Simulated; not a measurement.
**LaTiO$_{3}$: reading a single point**

```
CELL_PARAMETERS angstrom
0.00000 4.01843 4.01843
4.01843 0.00000 4.01843
4.01843 4.01843 0.00000
ATOMIC_POSITIONS crystal
Ti 0.00000 0.00000 0.00000
Ti 0.50000 0.50000 0.50000
O 0.75000 0.25000 0.25000
O 0.25000 0.75000 0.75000
O 0.25000 0.75000 0.25000
O 0.75000 0.25000 0.75000
O 0.25000 0.25000 0.75000
O 0.75000 0.75000 0.25000
La 0.25000 0.25000 0.25000
La 0.75000 0.75000 0.75000
```

Method: PBE, collinear spin; PAW, plane waves to 420 eV, 5×5×5 Γ-centred mesh, fermi-dirac occupations (width 0.1 eV), atoms fixed.

The state carries no moments; the state need not be the lowest.

**Formation energy.** -3.15 eV an atom against the elements' usual phases (free molecules for gases, crystals otherwise, with no correction for O₂ or N₂), so it is bound against them; other compounds may still compete. Relaxing would lower it.
**Stress.** The pressure is -7.8 GPa (compression positive), so with the atoms held at these fractions the cell would first shrink.
**At the Fermi level.** It is a metal, with about 4.8 states/eV a cell as the mean within 0.25 eV of the Fermi level, mostly Ti d (62 %), La f (19 %) and La d (13 %).
**Contacts.** Ti–O at 2.01 Å: least valence density 0.60 e/Å³ and ELF 0.17 there. La–O at 2.84 Å: least valence density 0.17 e/Å³ and ELF 0.09 there. Both are smooth PAW fields, read partly inside the augmentation spheres.

Origin: a known structure type with other elements, at an estimated volume, so it need not be a known compound. Caveats: correlation that this level lacks may open a gap in such a compound; f levels without a U or exact exchange are poorly placed.

Cost: the run behind this (10 atoms in its input) took 58 s on 2 threads (processor not recorded). The program was a development build.
